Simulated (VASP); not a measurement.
The system is Lu2Se3.

```xyz
5
Lattice="4.0506 0.0000 0.0000 -2.0253 3.5079 0.0000 0.0000 0.0000 10.6052" Properties=species:S:1:pos:R:3 pbc="T T T"
Lu    2.0253    1.1693    1.8579
Lu    0.0000    2.3386    8.7473
Se    2.0253    1.1693    7.3811
Se    0.0000    2.3386    3.2241
Se    0.0000    0.0000    0.0000
```

The cell was built by a generator and needn't be a form met in nature.

Base run:

```yaml
Program: VASP 6.6.1
Functional: LDA
Potentials_or_basis: VASP PAW PBE potentials, release 64 (Lu, Se)
Cutoff: 520 eV
k_mesh: 6 × 6 × 3
Occupations: fermi-dirac, width 0.05 eV
Spin: no spin polarisation
```

Its results: band gap on the k mesh 1.78 eV, indirect (least direct gap 2.38 eV); pressure -3.9 GPa; largest force 0.433 eV/Å.

Problem. After a change of settings the same cell gave: band gap on the k mesh 2.36 eV, indirect (least direct gap 3.04 eV); pressure -0.7 GPa; largest force 0.140 eV/Å. Which change was it?
A. functional from LDA to PBE
B. functional from LDA to AM05
C. functional from LDA to PBEsol
D. functional from LDA to r2SCAN

Solution. D.

r2SCAN gives the wider gap, since meta-GGAs in the generalised Kohn-Sham scheme recover part of the derivative discontinuity.

Caveats: the PAW data sets were made with another functional, which shifts forces and pressure a little; spin-orbit coupling is left out, which moves the levels of the heavy elements.

Not every run made on this cell is shown here.

Time and hardware: 10 timed runs behind this (inputs of 5 atoms) took 8.9 to 33 min of wall time each (median 9.6 min), on one MPI rank of Intel Xeon Platinum 8488C (Sapphire Rapids). Of these: PBE band structure, 8.9 min; LDA band structure, 9.4 min; AM05 band structure, 9.6 min; PBEsol band structure, 9.7 min; r2SCAN band structure, 33 min; SCAN band structure, 33 min. This isn't a like-for-like benchmark. The hosts were shared, so the times are rough.
